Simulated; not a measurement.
input.yaml

```yaml
crystal:
  lattice:
    - [3.0323018649, 0.0, 0.0]
    - [0.0, 3.0323018649, 0.0]
    - [0.0, 0.0, 3.0323018649]
  atoms:
    - { symbol: Hf, position: [0.0, 0.0, 0.0] }
hamiltonian:
  xc: blyp
  pseudopotentials:
    kind: paw
    paw:
      Hf: "pseudopotentials/Hf.paw"
basis:
  ecutwfc: 420
  fft_grid_basis: typed
kpoints:
  mp_grid: { grid: [12, 12, 12], shift: [0, 0, 0] }
magnetization:
  spin_polarized: false
scf:
  occupations: { method: fermi_dirac, width: 0.1 }
  lower_state_search: "off"
output:
  stress: true
```

and its output:

```
Engine: dft, x86_64-unknown-linux-gnu
Pseudopotentials: kind: paw
Pseudopotential: Hf, paw, valence charge 26, recommended cutoff 420 eV (normal) 
Functional definition: BLYP
  parameter beta = 0.0042
  parameter a = 0.04918
  parameter b = 0.132
  parameter c = 0.2533
  parameter d = 0.349
  exchange = b88_x(beta = beta)
  correlation = lyp_c(a = a, b = b, c = c, d = d)
Crystal: 1 atoms, lattice volume = 27.882 Å³
Basis set: ecut = 420 eV, 515 PW (Γ), exchange–correlation on 48×48×48 points (8 copies of the dense FFT grid, shifted against one another)
Bands: 17, of which v1, the nominal top of the filled ones, is band 13 counted from 1 (12 counted from 0)
Symmetry: 48 space group operations
Space group: Pm-3m (ITA 221), of the structure as read, at distance tolerance 3.0e-5 Å
k-points: 84 of 1728
Non-local potential: Hf, projectors of the file, l = 0: 3, l = 1: 2, l = 2: 2, l = 3: 3
PAW form: soft (Blöchl's): semilocal exchange-correlation on the pseudo side does not see the compensation charge
PAW frozen core: Hf, regenerated for the run's functional, and the local potential with it (the file was generated under x = pbe(κ = 0.804, μ = 0.2195149727645171), c = pbe(β = 0.06672455060314922))
PAW one-centre angular grid: Hf, 590 points (default); XC on 64 Gauss nodes
Initial density: superposition of atomic densities (neutral atoms: chi_scale 0, normalization atom), corrected by the library's trained network
Initial wavefunctions: pseudopotential atomic-orbital guess
Functional: x = b88, c = lyp
SCF iter   1: F=—  HF=-15744.116314 eV  |F-HF|=—  |Δ(HF+E_count)|=         —  Δρ=8.53e-3  dr2=3.23e-2  ethr=1.77e-3  ⟨swp⟩=4.2  Hψ=5924  notcnv=0
SCF iter   2: F=—  HF=-15744.112813 eV  |F-HF|=—  |Δ(HF+E_count)|=   3.50e-3  Δρ=5.99e-3  dr2=1.72e-2  ethr=1.24e-4  ⟨swp⟩=1.0  Hψ=2100  notcnv=0
SCF iter   3: F=—  HF=-15744.110235 eV  |F-HF|=—  |Δ(HF+E_count)|=   2.58e-3  Δρ=1.84e-3  dr2=6.27e-4  ethr=6.60e-5  ⟨swp⟩=2.9  Hψ=2715  notcnv=0
SCF iter   4: F=—  HF=-15744.109919 eV  |F-HF|=—  |Δ(HF+E_count)|=   3.15e-4  Δρ=4.96e-4  dr2=5.09e-5  ethr=2.41e-6  ⟨swp⟩=2.0  Hψ=2540  notcnv=0
SCF iter   5: F=—  HF=-15744.109968 eV  |F-HF|=—  |Δ(HF+E_count)|=   4.90e-5  Δρ=1.81e-4  dr2=6.22e-6  ethr=1.96e-7  ⟨swp⟩=2.0  Hψ=2541  notcnv=0
SCF iter   6: F=—  HF=-15744.109962 eV  |F-HF|=—  |Δ(HF+E_count)|=   5.86e-6  Δρ=4.15e-5  dr2=3.47e-7  ethr=2.39e-8  ⟨swp⟩=2.0  Hψ=2544  notcnv=0
SCF iter   7: F=-15744.109962 eV  HF=-15744.109962 eV  |F-HF|=3.24e-10  |Δ(HF+E_count)|=   1.54e-7  Δρ=5.76e-6  dr2=7.03e-9  ethr=3.85e-10  ⟨swp⟩=4.6  Hψ=5350  notcnv=0
SCF 1 converged in 7 iterations: F = -15744.109962 eV  dr2 = 7.03e-9
SCF converged after 7 iterations
Free energy (F): -15744.109962 eV
Harris-Foulkes:  -15744.109962 eV  (|F-HF|=3.24e-10)
Internal energy: -15744.047275 eV  (E = F + TS)
E sigma→0 (E₀):  -15744.078619 eV
Entropy (-TS):   -0.062687 eV (-62.687 meV/atom)
Fermi energy:    15.589637 eV
--- Per-component energies (eV) ---
  E_band       = -74.217021
  E_kinetic    = 423.771964
  E_local      = -5815.253351  (includes V_loc(G=0)·N_el)
  E_nonlocal   = -1246.137171
  E_hartree    = 2699.101485
  E_xc         = -296.661388
  E_vxc        = -260.289678  (∫ρ·V_xc dr)
  E_paw        = -6954.867468  (= ΣΔE_a)
  E_vpaw       = 1425.494705  (= ΣTr[D̂ρ^β])
  E_aug_tail   = -0.000001  (compensation charges beyond the density's cutoff)
  E_ewald      = -4554.082977
  E_core_change = 0.081632  (= ΣΔE_core)
  E_smearing   = -0.062687  (= −TS)
  E_closure    = -0.000000  (closes the sum)
  Σ components = -15744.109962   (vs F -15744.109962, Δ=0.00e0)
--- Stress (GPa, compression-positive) ---
       -4.490533       0.000000       0.000000
        0.000000      -4.490533       0.000000
        0.000000       0.000000      -4.490533
  P = ⅓ Tr σ = -4.4905 GPa (-44.905 kbar)
```

Run time: the BLYP equation of state behind this took 0.77 s (wall time) on 2 threads of Intel Xeon 6975P-C (Granite Rapids). The host was shared, so the time is rough. The program was a development build.
